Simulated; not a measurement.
The calculation used DFT PBE, scalar-relativistic, plane waves, PAW. Cutoff 420 eV, Γ-centred meshes of about 0.25 Å⁻¹ or finer for metals and 0.3 Å⁻¹ for insulators (2π included), Gaussian smearing. No spin polarisation.

Relaxed forms of SiC5:

Cell 1.

```cif
data_structure
_symmetry_space_group_name_H-M 'P3m1'
_symmetry_Int_Tables_number 156
_cell_length_a 2.7310
_cell_length_b 2.7310
_cell_length_c 6.7789
_cell_angle_alpha 90.000
_cell_angle_beta 90.000
_cell_angle_gamma 120.000
_cell_volume 43.79
loop_
_atom_site_label
_atom_site_type_symbol
_atom_site_symmetry_multiplicity
_atom_site_Wyckoff_symbol
_atom_site_fract_x
_atom_site_fract_y
_atom_site_fract_z
_atom_site_occupancy
Si1 Si 1 a 0.00000 0.00000 0.99392 1
C1 C 1 b 0.33333 0.66667 0.35062 1
C2 C 1 b 0.33333 0.66667 0.57699 1
C3 C 1 a 0.00000 0.00000 0.27559 1
C4 C 1 c 0.66667 0.33333 0.65337 1
C5 C 1 c 0.66667 0.33333 0.87950 1
```

Cell 2.

```cif
data_structure
_symmetry_space_group_name_H-M 'I-4m2'
_symmetry_Int_Tables_number 119
_cell_length_a 2.7018
_cell_length_b 2.7018
_cell_length_c 11.8483
_cell_angle_alpha 90.000
_cell_angle_beta 90.000
_cell_angle_gamma 90.000
_cell_volume 86.49
loop_
_atom_site_label
_atom_site_type_symbol
_atom_site_symmetry_multiplicity
_atom_site_Wyckoff_symbol
_atom_site_fract_x
_atom_site_fract_y
_atom_site_fract_z
_atom_site_occupancy
Si1 Si 2 a 0.00000 0.00000 0.00000 1
C1 C 4 f 0.50000 0.00000 0.10268 1
C2 C 4 e 0.50000 0.50000 0.17542 1
C3 C 2 c 0.00000 0.50000 0.25000 1
```

Cell 3.

```cif
data_structure
_symmetry_space_group_name_H-M 'P6_3/mcm'
_symmetry_Int_Tables_number 193
_cell_length_a 4.6504
_cell_length_b 4.6504
_cell_length_c 7.5295
_cell_angle_alpha 90.000
_cell_angle_beta 90.000
_cell_angle_gamma 120.000
_cell_volume 141.02
loop_
_atom_site_label
_atom_site_type_symbol
_atom_site_symmetry_multiplicity
_atom_site_Wyckoff_symbol
_atom_site_fract_x
_atom_site_fract_y
_atom_site_fract_z
_atom_site_occupancy
Si1 Si 2 a 0.00000 0.00000 0.75000 1
C1 C 6 g 0.61981 0.00000 0.75000 1
C2 C 4 c 0.33333 0.66667 0.75000 1
```

Problem. Order them by Kohn–Sham gap, widest first, and say which is lowest in energy.

Solution. Gaps on the mesh: 1.50 eV for cell 2, 1.24 eV for cell 1, none for cell 3. Lowest in energy is cell 3; cell 2 lies 83 meV/atom higher and cell 1 lies 119 meV/atom higher. The widest gap doesn't belong to the lowest form. Counting C atoms around Si (those within 1.25 times the shortest such distance or 1.15 times the sum of covalent radii, 1.27 where that leaves under three): cell 1 (P3m1, 7.3 Å³/atom) has Si 4 and C–C nets (shortest 1.53 Å); cell 2 (I-4m2, 7.2 Å³/atom) has Si 4 and C–C nets (shortest 1.60 Å); cell 3 (P6_3/mcm, 11.8 Å³/atom) has Si 3 and C–C nets (shortest 1.45 Å).

Gaps are read on each cell's k mesh and can be smaller between its points; Kohn–Sham gaps at this level usually fall short of measured ones, and a small gap can close altogether. Even the lowest cell shown lies +0.39 eV/atom against the elements' standard structures at this level. No dispersion correction is applied, so the spacing and binding between layers, chains or molecules are poorly described (P6_3/mcm), and this can change margins and order among such cells. The zero gap of P6_3/mcm may come from the functional, which often closes small gaps, or the cell may be a true semimetal. With atoms moved at random, cell 3 came back. Cell 1 and cell 2 had no clear such test and can be saddle points. Some types were kept out of the candidates beforehand, so the set may lack a known form.

The gap follows the bonding. Cells 1 and 2 are diamond-like sp3 networks, where filled σ and empty σ* states are separated. Cell 3 is a flat, graphite-like sheet with Si on carbon sites, and its π and π* bands probably form the band edges. Si is isovalent with C and so leaves the π electron count unchanged.

In the tetrahedral cells, Si–C and C–C layers must share one in-plane lattice, which compresses the Si–C bonds and stretches C–C bonds. The shortest C–C distance in cell 1 hides this, because its bonds inclined to the c axis are clearly longer. Cell 2 spreads the stretch more evenly, which may explain its lower energy. The preference for cell 3 may reflect carbon's π bonding outweighing the cost of planar Si, but its margin also depends on the untreated dispersion.

Since SiC is itself stable against the elements, the +0.39 eV/atom understates the driving force for separation into SiC and carbon. Cell 3 is thus at best metastable, not a ground state at this composition.

Wall time of the runs, where recorded: PBE cell relaxation (3 runs, 6 to 12 atoms), 31 s to 3.2 min each on one thread; PBE phonon run, 7.7 min on 3 threads. They ran on Arm Neoverse V2. Launch command of the longest: `dft run input.yaml --threads 3 --pin off --max-ram 7680MiB --backend cpu --events-out ev --progress --plain --runs-dir out`. The times give a sense of scale, and aren't a controlled comparison. The hosts were shared, and the program was a development build.
